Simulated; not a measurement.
Relaxing an invented NiGe2O5 structure

Computed with DFT PBE, scalar-relativistic, plane waves, PAW. Cutoff 420 eV, Gaussian smearing, Γ-centred meshes. Cell and atoms relax first on a coarse mesh, the cell is then made exact in the group found at 0.06 to 0.08 Å, and last on a converged mesh; the steps can't lower the symmetry of their start. Collinear spin, starting moments Ni 2.0 μB; the moments died out early, so the last step has no spin.

Recipe of this trial structure of NiGe2O5: species swapped into a database cell of K5CuSb2 (R-3m, No. 166), with O on the K sites, Ni on the Cu sites and Ge on the Sb sites. Its size is a rough estimate.

Space group R-3m:H (No. 166). a = 4.269 Å, b = 4.269 Å, c = 20.157 Å, α = 90.00°, β = 90.00°, γ = 120.00°
| atom | site | symmetry | x | y | z |
| --- | --- | --- | --- | --- | --- |
| Ni | 3a | -3m | 0.0000 | 0.0000 | 0.0000 |
| Ge | 6c | 3m | 0.3333 | 0.6667 | 0.7549 |
| O | 3b | -3m | 0.6667 | 0.3333 | 0.8333 |
| O | 6c | 3m | 0.6667 | 0.3333 | 0.6980 |
| O | 6c | 3m | 0.3333 | 0.6667 | 0.8835 |

The zero of energy is the elements' standard structures at the same level (O₂ as a molecule); no fitted shifts are applied.

Q: What does it relax into?

A: The symmetry stays R-3m (No. 166). The volume per atom shrinks by 5.3 %, from 13.3 to 12.6 Å³. The shortest distance goes from 1.78 Å (Ni–Ge) to 1.94 Å (Ni–O). The ratio c/a of the conventional cell changes by a factor of 2.69. Conventional cell: a = 3.014 Å, c = 38.278 Å. Ni is surrounded by 6 O at 1.94 Å; around Ge lie 3 O at 1.97 Å and 3 O at 2.28 Å; around O on a site of symmetry -3m lie 6 Ge at 2.28 Å; O on a site of symmetry 3m is surrounded by 3 Ni at 1.94 Å; O on a second site of symmetry 3m has 3 Ge at 1.97 Å.

```
Ni Ge O
1.0
     1.50723    0.87020   12.75924
    -1.50723    0.87020   12.75924
     0.00000   -1.74040   12.75924
Ni Ge O
1 2 5
Cartesian
  0.0000 0.0000 0.0000
  0.0000 0.0000 4.9041
  0.0000 0.0000 33.3737
  0.0000 0.0000 19.1389
  0.0000 0.0000 13.6275
  0.0000 0.0000 24.6502
  0.0000 0.0000 8.7700
  0.0000 0.0000 29.5078
```

Q: Give its energy and gap.

A: The formation energy is −0.78 eV/atom. The gap on the 12×12×12 mesh of the 8-atom cell is 0 eV (a metal).

It lies below the elements, which doesn't yet make it stable against other compounds or structures.

The last run used Gaussian smearing of 0.10 eV. Weakly bound directions are ill-defined at this level, which has no dispersion term. In such compounds of Ni a zero gap at this level may well be an artefact, since no Hubbard U is applied. Trial moments died out on the coarse mesh, so the last step has no spin; another magnetic start might hold. Symmetry constrained the relaxation, so the result can be a saddle point.

Run times: 3 of the runs behind this (inputs of 8 atoms; 1 unconverged or failed) lasted 4.1 to 13 min of wall time each, on one thread of Arm Neoverse V2. Launch command: `dft run input.yaml --threads 1 --pin off --max-ram 2560MiB --backend cpu --events-out ev --progress --plain --runs-dir out`. The hosts were shared, so the times are rough. The program was a development build.
